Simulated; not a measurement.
Computed with DFT PBE, scalar-relativistic, plane waves, PAW. All cells share a 420 eV cutoff and Γ-centred k meshes spaced about 0.3 Å⁻¹ or finer (0.25 for metals, 2π included). No spin polarisation.

Temperature and zero-point effects are left out.

Compare these two cells of CdS5, each relaxed at this level.

A.

```cif
data_structure
_symmetry_space_group_name_H-M 'C2'
_symmetry_Int_Tables_number 5
_cell_length_a 5.9627
_cell_length_b 6.6389
_cell_length_c 9.2361
_cell_angle_alpha 90.000
_cell_angle_beta 106.415
_cell_angle_gamma 90.000
_cell_volume 350.71
loop_
_atom_site_label
_atom_site_type_symbol
_atom_site_symmetry_multiplicity
_atom_site_Wyckoff_symbol
_atom_site_fract_x
_atom_site_fract_y
_atom_site_fract_z
_atom_site_occupancy
Cd1 Cd 2 a 0.50000 0.46780 0.00000 1
S1 S 4 c 0.44703 0.74177 0.67134 1
S2 S 2 b 0.50000 0.56225 0.50000 1
S3 S 4 c 0.76552 0.17020 0.14384 1
```

B.

```cif
data_structure
_symmetry_space_group_name_H-M 'I4/m'
_symmetry_Int_Tables_number 87
_cell_length_a 6.3184
_cell_length_b 6.3184
_cell_length_c 7.2198
_cell_angle_alpha 90.000
_cell_angle_beta 90.000
_cell_angle_gamma 90.000
_cell_volume 288.23
loop_
_atom_site_label
_atom_site_type_symbol
_atom_site_symmetry_multiplicity
_atom_site_Wyckoff_symbol
_atom_site_fract_x
_atom_site_fract_y
_atom_site_fract_z
_atom_site_occupancy
Cd1 Cd 2 a 0.00000 0.00000 0.00000 1
S1 S 8 h 0.89876 0.37165 0.50000 1
S2 S 2 b 0.00000 0.00000 0.50000 1
```

Task: Which is lower in energy, and by how much?

Result: A is lower, by 0.32 eV/atom. A has space group C2 (No. 5), 29.2 Å³/atom and a gap of 1.39 eV on its mesh; B has space group I4/m (No. 87), 24.0 Å³/atom and no gap. A holds S–S units of three or more atoms (shortest 2.08 Å); B holds S–S pairs (shortest 2.07 Å). In A, Cd is surrounded by 4 S at 2.56–2.64 Å; S on a site of symmetry 1 is surrounded by 2 S at 2.08–2.10 Å; around S on a site of symmetry 2 lie 2 S at 2.08 Å; 1 more site not described. In B, Cd is surrounded by 4 S at 2.65 Å; S on a site of symmetry m is surrounded by 1 S at 2.07 Å, 1 S at 2.43 Å and 1 Cd at 2.65 Å; S on a site of symmetry 4/m has 4 S at 2.43 Å. Both come from trial cells of a structure search, whose lowest cell (P1, 31.7 Å³/atom) lies 35 meV/atom below the lower of the two.

Weakly bound directions are ill-defined at this level, which has no dispersion term (I4/m), and this can change margins and order among such cells. Kohn–Sham gaps at this level usually fall short of measured ones. With atoms moved at random, A (by 12 meV/atom) fell into a lower structure. B had no clear such test and can be a saddle point. Some types were kept out of the candidates beforehand, so the set may lack a known form.

The 0.32 eV/atom preference for A reflects how each cell accommodates the sulfur-rich composition. The coordinates of A trace separate five-atom sulfur chains whose ends bind Cd, which fits Cd(II) and a pentasulfide dianion. Ordinary two-centre S–S bonds, lone pairs and a filled Cd d shell then account naturally for the gap.

In B, S–S pairs are linked through a sulfur atom with four neighbours at 2.43 Å, well beyond a normal single bond. This suggests electron-rich, multicentre bonding, which is usually unfavourable for sulfur compared with simple catenation. Cd also sits in a square plane, an arrangement for which its filled d shell offers no ligand-field stabilisation. The missing gap probably comes from band overlap within the linked sulfur network rather than from an unbalanced electron count, since the same formal charges can be assigned here.

The comparison doesn't establish that A would resist decomposition into CdS and elemental sulfur.

Cost: 3 of the runs behind this (PBE cell relaxation; inputs of 6 to 12 atoms) took 51 s to 2.9 min of wall time each, on 1 to 4 threads of Intel Xeon 6975P-C (Granite Rapids). Launch command of the longest: `dft run input.yaml --threads 4 --pin off --max-ram 10240MiB --backend cpu --events-out ev --progress --plain --runs-dir out`. The hosts were shared, so the times are rough. The program was a development build.
